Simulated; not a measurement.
**InP**

```
CELL_PARAMETERS angstrom
4.20694 0.00000 0.00000
-2.10347 3.64332 0.00000
0.00000 0.00000 6.90318
ATOMIC_POSITIONS crystal
In 0.33333 0.66667 0.00063
In 0.66667 0.33333 0.50063
P 0.33333 0.66667 0.37537
P 0.66667 0.33333 0.87537
```

Atoms are numbered in the order listed.

The cell was built from the wurtzite type and relaxed in the same program, and has space group P6_3mc; it needn't be a known or the stable phase.

Spin–orbit coupling is left out, though it moves levels of the heavy atoms by tenths of an eV or more.

Methods: DFT, PBE, all-electron LAPW, scalar-relativistic; DFT, PBE, PAW with the program's default frozen-core files, scalar-relativistic; DFT, PBE, all-electron PAW with datasets made for the crystal, scalar-relativistic.

For LAPW: a Γ-centred 11×11×6 k mesh, Fermi–Dirac smearing of 0.05 eV, basis error target 0.5 meV/atom, no spin polarisation. PAW takes a cutoff of 420 eV at this cell. The crystal-made all-electron datasets (AE datasets) take a cutoff of 240 eV at this cell. The runs share mesh, smearing and spin set-up. Values come from LAPW unless marked.

No spin–orbit coupling: at heavy atoms the gradients can be off by tens of per cent for that reason.

* Field gradients Vzz (crystal-made datasets): In1 0.37 (η = 0.00), P3 0.25 (η = 0.00) in 10²¹ V/m²
* Bader charges (from the PAW run): In1 +0.89, P3 -0.89 e
* Pressure at this cell: 0.00 GPa
* Volume per atom: 26.45 Å³

Q: Löwdin charges (with 0.08 e of the cell spilling out of the atomic basis, so their sizes and signs hang on that basis): what does the calculation give?

A: In1 0.30, P3 -0.26 e.

Q: Give the computed value. Band gap.

A: 0.50 eV, direct at Γ.

Cost: 3 timed runs behind this (inputs of 4 atoms) took 50 s to 2.4 min of wall time each, on one thread (processor not recorded). The program was a development build.
